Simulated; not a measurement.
CsCl-type YSi

Method: PBE, scalar-relativistic; no spin polarisation; PAW, 420 eV, 10×10×10 k-mesh, Gaussian smearing of 0.05 eV. The datasets are the program's generated set soft_2.

```cif
data_structure
_symmetry_space_group_name_H-M 'P 1'
_symmetry_Int_Tables_number 1
_cell_length_a 3.5404
_cell_length_b 3.5404
_cell_length_c 3.5404
_cell_angle_alpha 90.000
_cell_angle_beta 90.000
_cell_angle_gamma 90.000
_cell_volume 44.38
loop_
_atom_site_label
_atom_site_type_symbol
_atom_site_fract_x
_atom_site_fract_y
_atom_site_fract_z
_atom_site_occupancy
Y1 Y 0.00000 0.00000 0.00000 1
Si1 Si 0.50000 0.50000 0.50000 1
```

The start was a prototype's sites filled with these elements, not a measured cell.

The cell is relaxed to zero pressure at this level.

```
Space group                                           : Pm-3m (No. 221)
Volume                                                : 22.19 Å³/atom
Band gap                                              : zero (metallic)
Density of states at the Fermi level                  : 1.1 states/(eV·atom)
Bader charges                                         : Y 1.43; Si -1.43 e
Formation energy from the elements (0 K, uncorrected) : -0.43 eV/atom
Bulk modulus (Birch–Murnaghan)                        : 73 GPa
Pressure derivative B0′                               : 3.4
```

The calculation's cell holds 15 valence electrons, an odd number. Without magnetic order each band takes two, so one stays part-filled and the crystal must be a metal. (Only strong correlation, outside this picture, could make a Mott insulator of it.)

Spin polarisation wasn't tried. A displaced or strained copy of the relaxed cell lay 3.2 meV/atom lower, so the structure isn't a true minimum at this level, unless the mesh, which matters in a metal, makes it so.

Run times: 11 of the runs behind this (PBE single point; inputs of 2 atoms) took 0.83 to 10 s of wall time each (median 1.1 s), on 2 threads of Arm Neoverse V2. Launch command: `dft run input.yaml --threads 2 --pin off --max-ram 2662MiB --backend cpu --events-out ev --progress --plain --runs-dir out`. The hosts were shared, so the times are rough. The program was a development build.
